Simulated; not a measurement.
# Property card for InGaN2

All numbers below come from an electronic-structure code, DFT PBE, scalar-relativistic, plane waves, PAW.

Plane waves to 420 eV, a k mesh through Γ of 10×10×10 on the computed 8-atom cell and Gaussian smearing (0.02 eV); no spin polarisation.

The structure is relaxed at this level of theory with its symmetry kept, and needn't be the ground state of this composition.

Space group I-42d (No. 122), tetragonal, a = 4.818 Å, c = 9.477 Å. In has 4 N at 2.18 Å; Ga is surrounded by 4 N at 1.98 Å; N has 2 Ga at 1.98 Å and 2 In at 2.18 Å.

* Volume per atom: 13.75 Å³
* Formation energy from the elements' standard states (uncorrected): -0.133 eV/atom
* Kohn–Sham band gap: 0.32 eV, direct at Γ
* Orbital (Löwdin) character of the top 1 eV of the valence band: N 2p 86 %
* Orbital (Löwdin) character of the lowest 1 eV of the conduction band: N 2p 36 %, N 2s 25 %, In 5s 19 %, Ga 4s 10 %
* Electron masses at the edge by direction of the standard setting (m_e; one valley, along these axes only; no spin-orbit coupling): x: 0.046; y: 0.046; z: 0.043
* Hole masses at the edge by direction of the standard setting (m_e; one valley, along these axes only; no spin-orbit coupling): x: 0.94; y: 0.94; z: 0.043
* Bader charge by site (e): In (2 in the cell) 1.43, Ga (2 in the cell) 1.53, N (4 in the cell) -1.48

The cell was found from a structure generator's guess, not taken from experiment. Kohn–Sham gaps at this level usually fall short of measured ones. Löwdin shares on free-atom orbitals overweight diffuse shells in the empty bands.

Wall times with 8 atoms in the input, where recorded: PBE cell relaxation, 26 s; PBE single point, 83 s. They ran on 4 threads of Arm Neoverse V2. Launch command: `dft run input.yaml --threads 4 --pin off --max-ram 8192MiB --backend cpu --events-out ev --progress --plain --runs-dir out`. Each time covers all that its run computed. The hosts were shared, and the program was a development build.
